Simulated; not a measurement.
## A series in volume per atom on CuCl

Band levels at named k points (names of the unstrained cell) at fixed atoms, from the valence top (v1 top filled band, c1 lowest empty), gap the least over mesh, points and any path between them, spin-unpolarised plane waves, DDH-PBE0 mixes 1/eps_inf of exact exchange. The results are calculated, by an electronic-structure code.

Cell of the first row (space group F-43m, No. 216):
```
cell vectors (Å)
   0.0000     2.5791     2.5791
   2.5791     0.0000     2.5791
   2.5791     2.5791     0.0000
atoms (fractions of the cell vectors)
Cu  0.00000  0.00000  0.00000
Cl  0.25000  0.25000  0.25000
```

Settings of every row: periodic directions 3; functional PBE; spin orbit no; potentials PAW; wave cutoff 420 eV; k mesh 8x8x8; smearing width 0.02 eV.

Point:
| name | a (fraction of the reciprocal vector) | b (fraction of the reciprocal vector) | c (fraction of the reciprocal vector) |
| --- | --- | --- | --- |
| Gamma | 0 | 0 | 0 |
| X | -0.5 | -0.5 | 0 |
| U | -0.375 | -0.375 | 0.25 |
| K | -0.375 | 0 | 0.375 |
| L | 0 | 0 | 0.5 |
| W | -0.5 | -0.25 | 0.25 |

Limits: semilocal functionals tend to give too small a gap.

| row | volume per atom (Å³) | band gap (eV) | least direct gap (eV) |
| --- | --- | --- | --- |
| 1 | 17.156 | ? | ? |
| 2 | 18.092 | 0.722 | 0.722 |
| 3 | 19.222 | 0.596 | 0.596 |
| 4 | 19.512 | 0.567 | 0.567 |
| 5 | 21.004 | 0.44 | 0.44 |
| 6 | 21.622 | 0.398 | 0.398 |
| 7 | 21.778 | 0.387 | 0.387 |
| 8 | 22.22 | 0.361 | 0.361 |
| 9 | 22.874 | 0.325 | 0.325 |

Question: what band gap should row 1 give?

Worked fit of band gap. Take t = volume per atom − 21, in Å³. The shown rows have t = -2.908, -1.778, -1.488, 0.004, 0.622, 0.778, 1.22, 1.874. Least squares give band gap = 0.4403 − 0.0748 × t + 0.00747 × t² eV; a straight line predicts inner rows, each left out in turn, worse (root mean square 0.012 against 0.0012 eV). The rows lie off it by 0.001, -0.001, -0.001, 0.000, 0.001, 0.000, 0.001, -0.001. The withheld row has t = -3.844, so the fit gives 0.4403 − 0.0748 × (-3.844) + 0.00747 × (-3.844)² = 0.838 eV.

The calculation gave 0.847 eV. The fit lies 0.009 eV (1.1 % of the value, 1.7 % of the column's range) below it; its largest miss of a shown row is 0.001 eV. This row lies beyond the range of the fit.

The other values of row 1: least direct gap 0.847 eV.

Wall time of the runs with 2 atoms in the input: PBE single point (8 runs), 0.72 to 1.7 s each on 4 threads; PBE band structure, 3.1 s on 2 threads. They ran on various Arm Neoverse processors (where recorded). Launch command of the longest: `dft run input.yaml --threads 2 --pin off --max-ram 2211MiB --backend cpu --events-out ev --progress --plain --runs-dir out`. Each time covers all that its run computed. Some hosts were shared, and the program was a development build.
